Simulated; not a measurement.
A trial cell of AlIn₅As₆, before relaxation:

```cif
data_structure
_symmetry_space_group_name_H-M 'P3m1'
_symmetry_Int_Tables_number 156
_cell_length_a 4.0624
_cell_length_b 4.0624
_cell_length_c 20.0380
_cell_angle_alpha 90.000
_cell_angle_beta 90.000
_cell_angle_gamma 120.000
_cell_volume 286.38
loop_
_atom_site_label
_atom_site_type_symbol
_atom_site_symmetry_multiplicity
_atom_site_Wyckoff_symbol
_atom_site_fract_x
_atom_site_fract_y
_atom_site_fract_z
_atom_site_occupancy
Al1 Al 1 a 0.00000 0.00000 0.16686 1
In1 In 1 a 0.00000 0.00000 0.50020 1
In2 In 1 a 0.00000 0.00000 0.83353 1
In3 In 1 c 0.66667 0.33333 0.00020 1
In4 In 1 c 0.66667 0.33333 0.33353 1
In5 In 1 c 0.66667 0.33333 0.66686 1
As1 As 1 a 0.00000 0.00000 0.29164 1
As2 As 1 a 0.00000 0.00000 0.62497 1
As3 As 1 a 0.00000 0.00000 0.95830 1
As4 As 1 c 0.66667 0.33333 0.12497 1
As5 As 1 c 0.66667 0.33333 0.45830 1
As6 As 1 c 0.66667 0.33333 0.79164 1
```

These are results of an electronic-structure code, DFT PBE, scalar-relativistic, plane waves, PAW, not measurements. Cutoff 420 eV, Gaussian smearing, Γ-centred meshes. Cell and atoms relax first on a coarse mesh and then on a finer one. In between, the cell is made exact in the group found at 0.06 Å. In metals the finer mesh still leaves noise of several meV/atom or more. The steps can't lower the symmetry of their start. No spin polarisation.

A guess keeps its type if space group and coordination stay and the shape of the cell changes little (axis ratios within about 15 %, angles within 6°); the volume may change.

Question: Does this structure survive the relaxation?

Answer: It keeps its type. The symmetry stays P3m1 (No. 156). The volume per atom grows by 19.5 %, from 23.9 to 28.5 Å³. The shortest distance goes from 2.49 Å (Al–As and In–As) to 2.49 Å (Al–As). The ratio c/a of the conventional cell changes by a factor of 1.00. Counting neighbours within 15 % of an atom's shortest distance, the start has Al 4, As 4, In 4 and the end Al 4, As 4, In 4.

Energies over the elements count from the elements' standard structures at the same level, with no fitted energy shifts.

Question: At what energy does it end?

Answer: −0.26 eV/atom. A negative formation energy is needed for stability but isn't enough: competing phases decide.

The last run used a 12×12×2 mesh (in the run's order of axes) for its 12-atom cell and Gaussian smearing of 0.10 eV. The reference form of As is held partly by dispersion forces, which this level lacks. Symmetry constrained the relaxation, so the result can be a saddle point.

Wall time of the runs with 12 atoms in the input, where recorded: PBE single point, 13 s; PBE cell relaxation (2 runs), 86 s to 7.4 min each. They ran on one thread of Intel Xeon Platinum 8375C (Ice Lake). Launch command: `dft run input.yaml --threads 1 --pin off --max-ram 2560MiB --backend cpu --events-out ev --progress --plain --runs-dir out`. Each time covers all that its run computed. The hosts were shared, and the program was a development build.
